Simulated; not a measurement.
The calculation used DFT PBE, scalar-relativistic, plane waves, PAW, and for the lanthanide a 4f-in-core norm-conserving potential. All cells share a 770 eV cutoff and Γ-centred k meshes spaced about 0.3 Å⁻¹ or finer (0.25 for metals, 2π included). No spin polarisation.

Temperature and zero-point effects are left out.

Two forms of Cs4ErTe were relaxed alike.

A.

```
CELL_PARAMETERS angstrom
3.04084 1.75563 13.01521
-3.04084 1.75563 13.01521
0.00000 -3.51126 13.01521
ATOMIC_POSITIONS crystal
Cs 0.39561 0.39561 0.39561
Cs 0.86938 0.86938 0.86938
Cs 0.13062 0.13062 0.13062
Cs 0.60439 0.60439 0.60439
Er 0.00000 0.00000 0.00000
Te 0.50000 0.50000 0.50000
```

B.

```
CELL_PARAMETERS angstrom
5.25292 0.00000 0.00000
-2.62646 4.54916 0.00000
0.00000 0.00000 19.59673
ATOMIC_POSITIONS crystal
Cs 0.33333 0.66667 0.84321
Cs 0.33333 0.66667 0.40038
Cs 0.66667 0.33333 0.59962
Cs 0.66667 0.33333 0.15679
Er 0.00000 0.00000 0.00000
Te 0.00000 0.00000 0.50000
```

Problem. Which is lower in energy, and by how much?

Solution. A is lower, by 13 meV/atom. A has space group R-3m (No. 166), 69.5 Å³/atom and no gap on its mesh; B has space group P-3m1 (No. 164), 78.0 Å³/atom and no gap. Counting Cs or Er atoms around Te (for each partner element, those within 1.25 times its shortest distance or 1.15 times the sum of covalent radii, where it is the nearest in units of that sum or under 1.3), A has Te 8 and B has Te 6. The denser one is the lower, and pressure would at first widen the difference. Both come from trial cells of a structure search, whose lowest cell (I422, 66.9 Å³/atom) lies 124 meV/atom below the lower of the two.

For metals, differences of a few meV/atom aren't resolved. These runs have no spin–orbit coupling, which can matter for Te. Cells relaxed within their symmetry can be saddle points. Some types were kept out of the candidates beforehand, so the set may lack a known form.

The lanthanide is trivalent by construction, without f bands, f moments or other valences.

Timing: 3 of the runs behind this (PBE cell relaxation; inputs of 6 atoms) took 4.6 to 12 min of wall time each, on one thread of Arm Neoverse V2. Launch command: `dft run input.yaml --threads 1 --pin off --max-ram 2816MiB --backend cpu --events-out ev --progress --plain --runs-dir out`. The hosts were shared, so the times are rough. The program was a development build.
